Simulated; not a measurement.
The calculation used DFT PBE, scalar-relativistic, plane waves, PAW. Cutoff 420 eV, Γ-centred meshes of about 0.25 Å⁻¹ or finer for metals and 0.3 Å⁻¹ for insulators (2π included), Gaussian smearing. No spin polarisation.

All energies are static (0 K, no zero-point motion).

Compare these two cells of CdS5, each relaxed at this level.

A.

```
Cd S
1.0
    -3.15921    3.15921    3.60991
     3.15921   -3.15921    3.60991
     3.15921    3.15921   -3.60991
Cd S
1 5
Direct
  0.00000 0.00000 0.00000
  0.87165 0.39876 0.27041
  0.60124 0.87165 0.47289
  0.12835 0.60124 0.72959
  0.39876 0.12835 0.52711
  0.50000 0.50000 0.00000
```

B.

```
Cd S
1.0
     4.54878    0.00000    0.00000
     0.00000    5.12061    0.00000
     0.00000    0.00000   17.02331
Cd S
2 10
Direct
  0.00000 0.00000 0.00983
  0.50000 0.50000 0.99017
  0.41551 0.67725 0.30550
  0.58449 0.32275 0.30550
  0.91571 0.32253 0.40172
  0.08429 0.67747 0.40172
  0.91551 0.82275 0.69450
  0.08449 0.17725 0.69450
  0.41571 0.17747 0.59828
  0.58429 0.82253 0.59828
  0.50000 0.00000 0.93806
  0.00000 0.50000 0.06194
```

Question: Which would you expect to be lower, and how large is the difference?

Answer: B is lower, by 0.35 eV/atom. A has space group I4/m (No. 87), 24.0 Å³/atom and no gap on its mesh; B has space group P2_12_12 (No. 18), 33.0 Å³/atom and a gap of 1.24 eV. Counting S atoms around Cd (those within 1.25 times the shortest such distance or 1.15 times the sum of covalent radii), A and B both have Cd 4. A holds S–S pairs (shortest 2.07 Å); B holds S–S chains (shortest 1.97 Å). Both come from trial cells of a structure search, whose lowest cell (P1, 31.7 Å³/atom) lies 12 meV/atom below the lower of the two.

No dispersion correction is applied, so the spacing and binding between layers, chains or molecules are poorly described (I4/m, P2_12_12), and this can change margins and order among such cells. Kohn–Sham gaps at this level usually fall short of measured ones. Cells relaxed within their symmetry can be saddle points. Some types were kept out of the candidates beforehand, so the set may lack a known form.

The equal Cd coordination numbers hide very different bonding. B is essentially a CdS layer alternating with sulfur chains that have no close contact with Cd. The two cadmium valence electrons go to the one sulfur in the layer, as in an ordinary sulfide, leaving the other four formally neutral and bonded to each other. This closed-shell partition fits the gap of 1.24 eV and probably accounts for most of B's advantage.

In A, cadmium sits in a square plane of sulfur from S–S pairs, and the fifth sulfur has only stretched contacts to other sulfur atoms. Cadmium supplies too few electrons to make every pair a disulfide anion and the lone atom a sulfide, so sulfur-based antibonding states probably stay partly empty, consistent with the missing gap.

The chains in B alternate between short and distinctly long links, unlike the nearly uniform single bonds of elemental sulfur, which suggests a strained arrangement. B's lower energy therefore points towards separation into CdS and sulfur, and is not evidence for a stable CdS5 compound.

Wall-clock times, where recorded: PBE cell relaxation (3 runs, 6 to 12 atoms), 51 s to 2.9 min each on 1 to 4 threads; PBE phonon run, 11 min on 3 threads. They ran on Intel Xeon 6975P-C (Granite Rapids). Launch command of the longest: `dft run input.yaml --threads 3 --pin off --max-ram 7680MiB --backend cpu --events-out ev --progress --plain --runs-dir out`. Each time covers all that its run computed. The hosts were shared, so the times are rough. The program was a development build.
